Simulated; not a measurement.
Ribbons are cut from the relaxed HfS2 monolayer (P-3m1, bond 2.53 Å, gap on the mesh 1.10 eV); N counts dimer lines (armchair) or zigzag chains, and the edge energy is per length, the mean of both edges over the sheet.

Level of theory: DFT PBEsol, scalar-relativistic, plane waves, PAW.

Cutoff 420 eV, Gaussian smearing of 0.05 eV, energies at zero smearing, symmetry of each start kept, no spin polarisation.

| start | atoms | k mesh | edge energy (eV/Å) | period (Å) | gap on the mesh (eV) |
| --- | --- | --- | --- | --- | --- |
| zigzag, N = 5 | 15 | 1×1×15 | 0.257 | 3.560 | 1.24 |
| armchair, N = 7 | 21 | 1×1×6 | 0.347 | 6.268 | 1.04 |

Spin-orbit coupling is left out, which matters for the bands of heavy elements. The gap is read on a mesh, which can miss the band edges, so it can be too wide.

Edges run without spin may have a lower magnetic state.

Cost: 2 runs of about 57 core-minutes in all, on Intel Xeon Processor @ 2.50GHz (Skylake/Cascade Lake) (shared hosts).